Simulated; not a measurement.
Level of theory: DFT PBE, scalar-relativistic, plane waves, PAW. All cells share a 420 eV cutoff and Γ-centred k meshes spaced at most about 0.3 Å⁻¹ (about 0.25 or finer for metals, 2π included). No spin polarisation in the final relaxations.

These are static total energies at zero pressure.

Compare these two cells of Tl2SiI2, each relaxed at this level.

A.

```xyz
5
Lattice="-2.1378 2.1378 9.6571 2.1378 -2.1378 9.6571 2.1378 2.1378 -9.6571" Properties=species:S:1:pos:R:3 pbc="T T T"
Tl    0.0000    2.1378    4.8285
Tl    2.1378    0.0000    4.8285
Si    0.0000    0.0000    0.0000
I     0.0000    0.0000    7.8665
I     0.0000    0.0000   11.4477
```

B.

```xyz
5
Lattice="5.3624 0.0000 0.0000 -2.6812 4.6440 0.0000 0.0000 0.0000 9.6057" Properties=species:S:1:pos:R:3 pbc="T T T"
Tl    0.0000    0.0000    6.3144
Tl    0.0000    0.0000    3.2912
Si    0.0000    3.0960    4.8028
I     0.0000    0.0000    0.0000
I     0.0000    3.0960    0.0000
```

Problem. Which is lower in energy, and by how much?

Solution. A is lower, by 0.31 eV/atom. A has space group I4/mmm (No. 139), 35.3 Å³/atom and no gap on its mesh; B has space group P-6m2 (No. 187), 47.8 Å³/atom and no gap. Counting I or Si atoms around Tl (for each partner element, those within 1.25 times its shortest distance or 1.15 times the sum of covalent radii, where it is the nearest in units of that sum or under 1.3; the shortest distance is added where it is long for a bond), A has Tl 4 from 3.7 Å and B has Tl 1. The denser one is the lower, and pressure would at first widen the difference. Even the lower one lies +0.36 eV/atom against the reference forms of the elements (uncorrected), so neither is stable at this level. Both come from invented guesses. A third cell relaxed alike, in I4/mmm, lies 0.32 eV/atom below the lower of the two.

These runs have no spin–orbit coupling, which can matter for I and Tl. A magnetic state wasn't ruled out in cells without spin, among them P-6m2. Cells relaxed within their symmetry can be saddle points.

Cost: 3 of the runs behind this (PBE cell relaxation; inputs of 5 atoms) needed 3.9 to 12 min of wall time each, on one thread of Arm Neoverse V1. Launch command: `dft run input.yaml --threads 1 --pin off --max-ram 2560MiB --backend cpu --events-out ev --progress --plain --runs-dir out`. The hosts were shared, and the program was a development build.
